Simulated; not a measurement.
Theory: DFT PBE+D3(BJ), scalar-relativistic, plane waves, PAW. All cells share a 420 eV cutoff and Γ-centred k meshes spaced at most about 0.3 Å⁻¹ (about 0.25 or finer for metals, 2π included). No spin polarisation in the final relaxations.

These are static total energies at zero pressure. All come from trial cells, and lower structures may exist.

Question: Order these relaxed structures of BeSi by energy, lowest first, with the energy over the lowest of them.
A.

Space group C2/m (No. 12). a = 7.242 Å, b = 3.502 Å, c = 4.616 Å, α = 90.00°, β = 117.72°, γ = 90.00°
```tsv
atom	site	symmetry	x	y	z
Be	4i	m	0.8254	0.5000	0.6945
Si	4i	m	0.6559	0.0000	0.7847
```

B.

Space group P6_3/mmc (No. 194). a = 3.817 Å, b = 3.817 Å, c = 4.628 Å, α = 90.00°, β = 90.00°, γ = 120.00°
| atom | site | symmetry | x | y | z |
| --- | --- | --- | --- | --- | --- |
| Be | 2d | -6m2 | 0.3333 | 0.6667 | 0.7500 |
| Si | 2c | -6m2 | 0.6667 | 0.3333 | 0.7500 |

Answer: A (0 meV/atom), B (353 meV/atom). Forms: A C2/m; B P6_3/mmc. Counting Si atoms around Be (those within 1.25 times the shortest such distance or 1.15 times the sum of covalent radii): A has Be 5; B has Be 5. A holds Si–Si nets (shortest 2.52 Å); in B the shortest Si–Si distance is 3.20 Å. Even the lowest lies +0.29 eV/atom against the elements.

Cells relaxed within their symmetry can be saddle points. The C2/m cell of BeSi came from shaking the P6_3/mmc one. Some types were kept out of the candidates beforehand, so the set may lack a known form.

Cost: of two of the runs behind this (PBE+D3(BJ) cell relaxation; inputs of 4 atoms), the shorter took 18 s of wall time and the longer 4.7 min, on one thread of Arm Neoverse V2. Launch command: `dft run input.yaml --threads 1 --pin off --max-ram 2048MiB --backend cpu --events-out ev --progress --plain --runs-dir out`. The hosts were shared, so the times are rough. The program was a development build.
